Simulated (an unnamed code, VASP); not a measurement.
# Cross-check of Ti4Se (Se/Ti(0001)) between VASP and the unnamed code

One calculation is typed for both programs; each brings its own data sets. How far apart do they land? Of the first pair: The structure shown is the start of the unnamed-code relaxation below; VASP solves that cell, so the two are compared at the walk's first step.

Main program and level: unnamed code; plane waves, with VASP 6.6.1 beside it; PBE.

**1. Set-up**

The cell holds 5 atoms: 4 Ti and 1 Se. Its edges and angles: a = 2.950 Å, b = 2.950 Å, c = 27.249 Å, α = 90.0°, β = 90.0°, γ = 60.0°. Vacuum lies along c.

Coordinates:

```cif
data_structure
_symmetry_space_group_name_H-M 'P 1'
_symmetry_Int_Tables_number 1
_cell_length_a 2.9500
_cell_length_b 2.9500
_cell_length_c 27.2486
_cell_angle_alpha 90.000
_cell_angle_beta 90.000
_cell_angle_gamma 60.000
_cell_volume 205.36
loop_
_atom_site_label
_atom_site_type_symbol
_atom_site_fract_x
_atom_site_fract_y
_atom_site_fract_z
_atom_site_occupancy
Ti1 Ti 0.66667 0.66667 0.33029 1
Ti2 Ti 0.00000 0.00000 0.41625 1
Ti3 Ti 0.66667 0.66667 0.50471 1
Ti4 Ti 0.00000 0.00000 0.58430 1
Se5 Se 0.33333 0.33333 0.66971 1
```

**2. The unnamed code: relaxation, PBE**

The unnamed code runs on its default PAW (the set named soft_2) files.

The two programs are compared at the cell with which this relaxation starts, whose forces are those of its first step.

Input file input.yaml:

```yaml
crystal:
  lattice:
    - [2.95, 0.0, 0.0]
    - [1.475, 2.5547749412, 0.0]
    - [0.0, 0.0, 27.2486426609]
  atoms:
    - { symbol: Ti, position: [0.6666666667, 0.6666666667, 0.3302916814] }
    - { symbol: Ti, position: [0.0, 0.0, 0.4162519264] }
    - { symbol: Ti, position: [0.6666666667, 0.6666666667, 0.5047078509] }
    - { symbol: Ti, position: [0.0, 0.0, 0.5842962151] }
    - { symbol: Se, position: [0.3333333333, 0.3333333333, 0.6697083186] }
kpoints:
  mp_grid: { grid: [12, 12, 1] }
hamiltonian:
  xc: pbe
scf:
  occupations: { method: fermi_dirac, width: 0.1 }
  convergence: { dr2_threshold: 1.0e-08 }
efield:
  axis: 3
  dipole_correction: true
  ramp_position: 0.97
  ramp_width: 0.06
relax:
  f_tol: 0.02
  max_steps: 60
  constraints: [{ sites: [0, 1] }]
output:
  write_potential: true
  write_density: true
  volumetric_format: npy
```

The run is started by

```bash
$ dft run input.yaml --threads 4 --pin off --max-ram 6144MiB --backend cpu --events-out ev --progress --plain --runs-dir out
```

Numbers of over 12 decimals in the logs are rounded to 6 here.

The program printed:

```text
Engine: dft, x86_64-unknown-linux-gnu
Pseudopotentials: kind: paw
Pseudopotential: Ti, paw, valence charge 12, recommended cutoff 420 eV (normal), Ti.paw
Pseudopotential: Se, paw, valence charge 16, recommended cutoff 420 eV (normal), Se.paw
Functional definition: PBE
  parameter kappa = 0.804
  parameter beta = 0.066725
  exchange = pbe_x(kappa = kappa, mu = beta*pi^2/3)
  correlation = pbe_c(beta = beta)
Crystal: 5 atoms, lattice volume = 205.362 Å³
Basis set: ecut = 420 eV, 3943 PW (Γ), exchange–correlation on 40×40×384 points (8 copies of the dense FFT grid, shifted against one another)
Bands: 39, of which v1, the nominal top of the filled ones, is band 32 counted from 1 (31 counted from 0)
Symmetry: 6 space group operations
Space group: P3m1 (ITA 156), of the structure as read, at distance tolerance 5.9e-5 Å
k-points: 19 of 144 (time reversal used)
Non-local potential: Ti, projectors of the file, l = 0: 3, l = 1: 2, l = 2: 3, l = 3: 1
Non-local potential: Se, projectors of the file, l = 0: 2, l = 1: 2, l = 2: 3, l = 3: 1
PAW form: soft (Blöchl's): semilocal exchange-correlation on the pseudo side does not see the compensation charge
PAW one-centre angular grid: Ti, 590 points (default); XC on 64 Gauss nodes
PAW one-centre angular grid: Se, 590 points (default); XC on 64 Gauss nodes
Initial density: superposition of atomic densities (neutral atoms: chi_scale 0, normalization atom), corrected by the library's trained network
Initial wavefunctions: pseudopotential atomic-orbital guess
Functional: x = pbe(κ = 0.804, μ = 0.219515), c = pbe(β = 0.066725)
SCF iter   1: F=—  HF=-15467.370820 eV  |F-HF|=—  |Δ(HF+E_count)|=         —  Δρ=1.01e-2  dr2=3.58e0  ethr=1.77e-3  p=-0.015 e·Å  D=-1.29e-2 V/Å  ΔV_dip=0.35 eV  dr2_dipole=1.43e0  V_vac-E_F(+/−)=4.36/4.01 eV  ⟨swp⟩=8.1  Hψ=3218  notcnv=0
efield: sawtooth ramp at fractional position 0.9700 (set: `efield.ramp_position`, or a place that a band, a saddle search or an elastic batch's reference lends), width 0.0600; the density the first Hamiltonian is built on has a dipole p = -0.015 e·Å; the dipole correction subtracts the counter field D = -1.29e-2 V/Å, which shifts the + side's vacuum level by +0.35 eV against the − side's; the planar-averaged density in the ramp window peaks in size at 3.7e-5 e/Å³
preconditioner: auto → LDOS  [metal: Δε(μ)=0.023 eV  Ē_g=3.850 eV  σ=0.100 eV  W_gap=0.06  n_scr=18 (ndim 8)  ℏωp=12.2 eV  f_vac=0.521  D(μ)=6.79/eV (n_scr^D=20)  β→1.0]
SCF iter   2: F=—  HF=-15467.335298 eV  |F-HF|=—  |Δ(HF+E_count)|=   3.55e-2  Δρ=4.94e-3  dr2=1.73e-1  ethr=1.77e-3  p=-0.010 e·Å  D=-8.68e-3 V/Å  ΔV_dip=0.24 eV  dr2_dipole=3.37e-3  V_vac-E_F(+/−)=4.62/4.38 eV  ⟨swp⟩=2.1  Hψ=944  notcnv=0
SCF iter   3: F=—  HF=-15467.328824 eV  |F-HF|=—  |Δ(HF+E_count)|=   6.47e-3  Δρ=1.69e-3  dr2=2.78e-2  ethr=2.70e-4  p=0.004 e·Å  D=3.27e-3 V/Å  ΔV_dip=-0.09 eV  dr2_dipole=1.67e-5  V_vac-E_F(+/−)=4.28/4.37 eV  ⟨swp⟩=2.0  Hψ=1068  notcnv=0
SCF iter   4: F=—  HF=-15467.326545 eV  |F-HF|=—  |Δ(HF+E_count)|=   2.28e-3  Δρ=3.28e-4  dr2=8.84e-4  ethr=4.35e-5  p=-0.002 e·Å  D=-2.14e-3 V/Å  ΔV_dip=0.06 eV  dr2_dipole=4.92e-4  V_vac-E_F(+/−)=4.44/4.38 eV  ⟨swp⟩=2.2  Hψ=948  notcnv=0
SCF iter   5: F=—  HF=-15467.326508 eV  |F-HF|=—  |Δ(HF+E_count)|=   3.67e-5  Δρ=1.58e-4  dr2=1.15e-4  ethr=1.38e-6  p=-0.001 e·Å  D=-7.58e-4 V/Å  ΔV_dip=0.02 eV  dr2_dipole=1.62e-7  V_vac-E_F(+/−)=4.42/4.40 eV  ⟨swp⟩=2.9  Hψ=1068  notcnv=0
SCF iter   6: F=—  HF=-15467.326527 eV  |F-HF|=—  |Δ(HF+E_count)|=   1.94e-5  Δρ=5.64e-5  dr2=8.63e-6  ethr=1.80e-7  p=-0.001 e·Å  D=-6.23e-4 V/Å  ΔV_dip=0.02 eV  dr2_dipole=1.01e-7  V_vac-E_F(+/−)=4.42/4.40 eV  ⟨swp⟩=2.0  Hψ=931  notcnv=0
SCF iter   7: F=—  HF=-15467.326625 eV  |F-HF|=—  |Δ(HF+E_count)|=   9.75e-5  Δρ=2.50e-5  dr2=2.07e-6  ethr=1.35e-8  p=-0.001 e·Å  D=-4.96e-4 V/Å  ΔV_dip=0.01 eV  dr2_dipole=1.30e-7  V_vac-E_F(+/−)=4.42/4.41 eV  ⟨swp⟩=2.0  Hψ=937  notcnv=0
SCF iter   8: F=—  HF=-15467.326626 eV  |F-HF|=—  |Δ(HF+E_count)|=   1.01e-6  Δρ=7.66e-6  dr2=2.27e-7  ethr=3.24e-9  p=-0.001 e·Å  D=-4.47e-4 V/Å  ΔV_dip=0.01 eV  dr2_dipole=5.42e-11  V_vac-E_F(+/−)=4.42/4.41 eV  ⟨swp⟩=2.0  Hψ=928  notcnv=0
SCF iter   9: F=—  HF=-15467.326626 eV  |F-HF|=—  |Δ(HF+E_count)|=   1.55e-7  Δρ=2.91e-6  dr2=2.57e-8  ethr=3.55e-10  p=-0.000 e·Å  D=-4.16e-4 V/Å  ΔV_dip=0.01 eV  dr2_dipole=1.05e-10  V_vac-E_F(+/−)=4.42/4.41 eV  ⟨swp⟩=2.2  Hψ=1047  notcnv=0
SCF iter  10: F=-15467.326626 eV  HF=-15467.326626 eV  |F-HF|=8.93e-9  |Δ(HF+E_count)|=   1.91e-8  Δρ=1.21e-6  dr2=3.44e-9  ethr=1.56e-11  p=-0.000 e·Å  D=-4.13e-4 V/Å  ΔV_dip=0.01 eV  dr2_dipole=1.30e-10  V_vac-E_F(+/−)=4.42/4.41 eV  ⟨swp⟩=9.8  Hψ=4772  notcnv=0
SCF 1 converged in 10 iterations: F = -15467.326626 eV  dr2 = 3.44e-9
[...]
SCF iter   9: F=—  HF=-15467.688512 eV  |F-HF|=—  |Δ(HF+E_count)|=   4.12e-8  Δρ=1.51e-6  dr2=1.39e-8  ethr=1.56e-11  p=-0.015 e·Å  D=-1.36e-2 V/Å  ΔV_dip=0.37 eV  dr2_dipole=3.60e-10  V_vac-E_F(+/−)=4.79/4.42 eV  ⟨swp⟩=10.2  Hψ=5021  notcnv=0
SCF iter  10: F=-15467.688512 eV  HF=-15467.688512 eV  |F-HF|=2.77e-9  |Δ(HF+E_count)|=   1.71e-8  Δρ=7.89e-7  dr2=3.31e-9  ethr=1.56e-11  p=-0.015 e·Å  D=-1.36e-2 V/Å  ΔV_dip=0.37 eV  dr2_dipole=2.13e-11  V_vac-E_F(+/−)=4.79/4.42 eV  ⟨swp⟩=9.4  Hψ=4591  notcnv=0
SCF 3 converged in 10 iterations: F = -15467.688512 eV  dr2 = 3.31e-9
relax step   3: F+E_penalty+E_count = -15467.68851179 eV  Δ(F+E_penalty+E_count) = -9.686e-3 eV  max|allowed force component| = 1.094e-1 eV/Å  Δτ_max = 0.1727 Å  (10 SCF iters, accepted)
SCF iter   1: F=—  HF=-15467.696074 eV  |F-HF|=—  |Δ(HF+E_count)|=         —  Δρ=2.99e-3  dr2=2.11e-1  ethr=2.73e-3  p=-0.015 e·Å  D=-1.36e-2 V/Å  ΔV_dip=0.37 eV  dr2_dipole=2.47e-2  V_vac-E_F(+/−)=4.77/4.40 eV  ⟨swp⟩=3.0  Hψ=1468  notcnv=0
efield: sawtooth ramp at fractional position 0.9700 (set: `efield.ramp_position`, or a place that a band, a saddle search or an elastic batch's reference lends), width 0.0600; the density the first Hamiltonian is built on has a dipole p = -0.015 e·Å; the dipole correction subtracts the counter field D = -1.36e-2 V/Å, which shifts the + side's vacuum level by +0.37 eV against the − side's; the planar-averaged density in the ramp window peaks in size at 1.1e-5 e/Å³
preconditioner: auto → LDOS  [metal: Δε(μ)=0.005 eV  Ē_g=3.981 eV  σ=0.100 eV  W_gap=0.01  n_scr=18 (ndim 8)  ℏωp=12.2 eV  f_vac=0.535  D(μ)=6.56/eV (n_scr^D=20)  β→1.0]
SCF iter   2: F=—  HF=-15467.691970 eV  |F-HF|=—  |Δ(HF+E_count)|=   4.10e-3  Δρ=9.02e-4  dr2=1.04e-2  ethr=3.30e-4  p=-0.015 e·Å  D=-1.31e-2 V/Å  ΔV_dip=0.36 eV  dr2_dipole=1.76e-3  V_vac-E_F(+/−)=4.78/4.42 eV  ⟨swp⟩=1.1  Hψ=894  notcnv=0
SCF iter   3: F=—  HF=-15467.691474 eV  |F-HF|=—  |Δ(HF+E_count)|=   4.96e-4  Δρ=2.79e-4  dr2=4.54e-4  ethr=1.63e-5  p=-0.015 e·Å  D=-1.34e-2 V/Å  ΔV_dip=0.36 eV  dr2_dipole=2.72e-5  V_vac-E_F(+/−)=4.78/4.42 eV  ⟨swp⟩=2.0  Hψ=950  notcnv=0
SCF iter   4: F=—  HF=-15467.691430 eV  |F-HF|=—  |Δ(HF+E_count)|=   4.35e-5  Δρ=8.81e-5  dr2=5.85e-5  ethr=7.09e-7  p=-0.014 e·Å  D=-1.26e-2 V/Å  ΔV_dip=0.34 eV  dr2_dipole=8.01e-6  V_vac-E_F(+/−)=4.76/4.42 eV  ⟨swp⟩=2.1  Hψ=1045  notcnv=0
SCF iter   5: F=—  HF=-15467.691448 eV  |F-HF|=—  |Δ(HF+E_count)|=   1.74e-5  Δρ=2.52e-5  dr2=2.40e-6  ethr=9.13e-8  p=-0.015 e·Å  D=-1.30e-2 V/Å  ΔV_dip=0.35 eV  dr2_dipole=1.15e-7  V_vac-E_F(+/−)=4.77/4.42 eV  ⟨swp⟩=2.8  Hψ=1038  notcnv=0
SCF iter   6: F=—  HF=-15467.691546 eV  |F-HF|=—  |Δ(HF+E_count)|=   9.82e-5  Δρ=9.33e-6  dr2=3.80e-7  ethr=3.75e-9  p=-0.015 e·Å  D=-1.29e-2 V/Å  ΔV_dip=0.35 eV  dr2_dipole=4.31e-8  V_vac-E_F(+/−)=4.77/4.42 eV  ⟨swp⟩=2.8  Hψ=1101  notcnv=0
SCF iter   7: F=—  HF=-15467.691546 eV  |F-HF|=—  |Δ(HF+E_count)|=   2.58e-7  Δρ=4.26e-6  dr2=1.09e-7  ethr=5.93e-10  p=-0.015 e·Å  D=-1.29e-2 V/Å  ΔV_dip=0.35 eV  dr2_dipole=2.27e-8  V_vac-E_F(+/−)=4.77/4.42 eV  ⟨swp⟩=2.4  Hψ=1005  notcnv=0
SCF iter   8: F=-15467.691546 eV  HF=-15467.691546 eV  |F-HF|=3.79e-9  |Δ(HF+E_count)|=   5.19e-8  Δρ=1.28e-6  dr2=9.03e-9  ethr=1.56e-11  p=-0.015 e·Å  D=-1.29e-2 V/Å  ΔV_dip=0.35 eV  dr2_dipole=1.94e-11  V_vac-E_F(+/−)=4.77/4.42 eV  ⟨swp⟩=8.2  Hψ=5103  notcnv=0
SCF 4 converged in 8 iterations: F = -15467.691546 eV  dr2 = 9.03e-9
relax step   4: F+E_penalty+E_count = -15467.69154628 eV  Δ(F+E_penalty+E_count) = -3.034e-3 eV  max|allowed force component| = 1.222e-2 eV/Å  Δτ_max = 0.0519 Å  (8 SCF iters, accepted)
NSCF: frozen V_eff on 19 k-points
the band table was solved once a step of the walk had ended and its energy, with any forces and stress, was formed, with the checks that follow a solve (3142 applications of the Hamiltonian). They found nothing against the state; the energy, forces and stress were not computed again (output.eigenvalues in the input reference)
SCF converged after 8 iterations
Free energy (F): -15467.691546 eV
Harris-Foulkes:  -15467.691546 eV  (|F-HF|=3.79e-9)
Internal energy: -15467.472776 eV  (E = F + TS)
E sigma→0 (E₀):  -15467.582161 eV
Entropy (-TS):   -0.218771 eV (-43.754 meV/atom)
Fermi energy:    3.065676 eV
Dipole field:    D = -0.012944 V/Å  (p = -0.014690 e·Å, saw-weighted, corrected)
Work function:   Φ+ = 4.7680 eV   Φ− = 4.4153 eV
Levels:          The Fermi level and band energies are counted from a zero that moves with the ramp; work functions are not
--- Per-component energies (eV) ---
  E_band       = -1592.709104
  E_kinetic    = 1208.448366
  E_local      = -81720.451626  (includes V_loc(G=0)·N_el)
  E_nonlocal   = -562.107942
  E_hartree    = 40266.092516
  E_xc         = -493.989572
  E_vxc        = -585.803314  (∫ρ·V_xc dr)
  E_paw        = -6101.967633  (= ΣΔE_a)
  E_vpaw       = -465.164308  (= ΣTr[D̂ρ^β])
  E_aug_tail   = -0.000138  (compensation charges beyond the density's cutoff)
  E_efield     = 0.000095  (sawtooth field / dipole correction)
  E_vefield    = 0.199149  (∫n·V_field dr)
  E_ewald      = 31936.503158
  E_smearing   = -0.218771  (= −TS)
  E_closure    = -0.000000  (closes the sum)
  Σ components = -15467.691546   (vs F -15467.691546, Δ=0.00e0)
--- Forces (eV/Å), atoms counted from 1 ---
  atom   1  Ti     0.00000000    -0.00000000     0.58338846
  atom   2  Ti    -0.00000000     0.00000000    -0.58405781
  atom   3  Ti     0.00000000    -0.00000000    -0.00783496
  atom   4  Ti    -0.00000000     0.00000000     0.01221996
  atom   5  Se     0.00000000    -0.00000000    -0.00374050
  max |Σ_I F_I| component: 2.48e-5 eV/Å
--- Band table (eV; the first three rows and the last of 19) ---
  k-point 0: bands = [... 28 lower, 3.4607, 3.4884, 3.5556, 3.5556, 3.8350, 3.8350, 3.8477, 3.8477, ... 3 higher]
  k-point 1: bands = [... 28 lower, 3.1925, 3.2644, 3.4210, 3.6150, 3.6326, 3.7631, 3.9330, 3.9742, ... 3 higher]
  k-point 2: bands = [... 28 lower, 2.6572, 2.8714, 3.2206, 3.3423, 3.5593, 3.6475, 3.9262, 4.0856, ... 3 higher]
  k-point 18: bands = [... 28 lower, 1.8882, 1.9174, 2.3887, 2.5582, 3.0446, 3.1170, 3.1676, 3.3554, ... 3 higher]
--- Relaxed structure (4 steps of the walk, 4 accepted, 0 SCFs on fresh bases) ---
  F+E_penalty+E_count = -15467.69154628 eV   max|allowed force component| = 1.222e-2 eV/Å
  atoms:
    - { symbol: Ti, position: [0.666667, 0.666667, 0.330292] }
    - { symbol: Ti, position: [-1.850371707762447e-17, -1.8503717077624474e-17, 0.416252] }
    - { symbol: Ti, position: [0.666667, 0.666667, 0.503616] }
    - { symbol: Ti, position: [-1.850371707762447e-17, -1.8503717077624474e-17, 0.586227] }
    - { symbol: Se, position: [0.333333, 0.333333, 0.657966] }
```

Run time: 35 s. Hardware: 4 threads of AMD EPYC 7571, shared host; peak memory 0.59 GiB.

Reading the cycles: dr2 is the Hartree energy of the density residual (eV), the measure of convergence; HF is the Harris–Foulkes estimate of the energy, which meets the free energy F at convergence.

[end of part 1 of 3]

[Lines on the potential files, build, host, timing and source positions are cut from VASP's logs without a mark.]

[Logs are printed without paths, hosts, clocks, repeated set-up lines and the standing remarks that a program may print on its own settings, such as how far it seeks lower states.]

[Hosts, paths, dates, database ids (printed as entryN), source tags and the programs' standing remarks are cut or masked in the printed files.]

[VASP runs that did not converge can be left out without a line of their own.]
